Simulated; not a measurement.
**What DFT gives for HfPt$_{3}$**

```
Pt Hf
1.0
     5.86160    0.00000    0.00000
    -2.93080    5.07629    0.00000
     0.00000    0.00000    4.75133
Pt Hf
6 2
Direct
  0.82900 0.65800 0.25000
  0.17100 0.82900 0.75000
  0.34200 0.17100 0.25000
  0.17100 0.34200 0.75000
  0.82900 0.17100 0.25000
  0.65800 0.82900 0.75000
  0.33330 0.66670 0.25000
  0.66660 0.33330 0.75000
```

Single point with PBE, no spin polarisation. Cutoff 420 eV, PAW datasets, 7×7×7 Γ-centred k mesh, fermi-dirac filling (width 0.1 eV).

Task: Where is the largest force?

Result: The largest is on Pt2 (and as large on other atoms): 0.87 eV/Å, components (-0.76, 0.44, 0.00). It makes 150° with the line to a nearest neighbour, Pt6 at 2.85 Å, pointing away from it.

Task: Is it stable against the elements?

Result: -0.96 eV an atom against the elements' usual phases (free molecules for gases, crystals otherwise, with no correction for O₂ or N₂), so it is bound against them; other compounds may still compete. Relaxing would lower it.

Task: Metal or insulator?

Result: It is a metal, with about 2.9 states/eV a cell as the mean within 0.25 eV of the Fermi level, mostly Pt d (53 %) and Hf d (23 %).

Task: How is the charge shared?

Result: Bader charges in e: Hf +1.92, Pt -0.64. In the mean Hf gives up most and Pt takes most.

Origin: a known structure type with other elements, at an estimated volume, so it need not be a known compound.

Cost: the run behind this (8 atoms in its input) took 2.1 min of wall time on one thread (processor not recorded). The program was a development build.
